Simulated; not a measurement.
## Structure optimisation: zirconium, A15

Computed with DFT, PBEsol, plane waves (420 eV) with PAW, scalar-relativistic. The PAW files were generated under PBE, with cores re-solved for the functional.

k-point mesh 5×5×5, Fermi-Dirac smearing 0.1 eV, no spin polarisation. Cell and atoms relax.

Starting structure:

```cif
data_structure
_symmetry_space_group_name_H-M 'P 1'
_symmetry_Int_Tables_number 1
_cell_length_a 5.7108
_cell_length_b 5.7108
_cell_length_c 5.7108
_cell_angle_alpha 90.000
_cell_angle_beta 90.000
_cell_angle_gamma 90.000
_cell_volume 186.25
loop_
_atom_site_label
_atom_site_type_symbol
_atom_site_fract_x
_atom_site_fract_y
_atom_site_fract_z
_atom_site_occupancy
Zr1 Zr 0.00000 0.00000 0.00000 1
Zr2 Zr 0.50000 0.50000 0.50000 1
Zr3 Zr 0.25000 0.00000 0.50000 1
Zr4 Zr 0.75000 0.00000 0.50000 1
Zr5 Zr 0.50000 0.25000 0.00000 1
Zr6 Zr 0.50000 0.75000 0.00000 1
Zr7 Zr 0.00000 0.50000 0.25000 1
Zr8 Zr 0.00000 0.50000 0.75000 1
```

Task: The pressure at the start is -4.5 GPa. By how much does the volume change?

Result: From 23.28 to 22.05 Å³ per atom, -5.3 %. The final cell has a = 5.608 Å.

Task: How much energy does the relaxation gain?

Result: 17.9 meV per atom.

Cost: the PBEsol relaxation behind this (8 atoms in its input) took 9.5 s of wall time on 4 threads of Arm Neoverse V1, with a peak memory of 0.62 GiB. Launch command: `dft run input.yaml --threads 4 --pin off --max-ram 8192MiB --backend cpu --events-out ev --progress --plain --runs-dir out`. The host was shared, so the time is rough. The program was a development build.
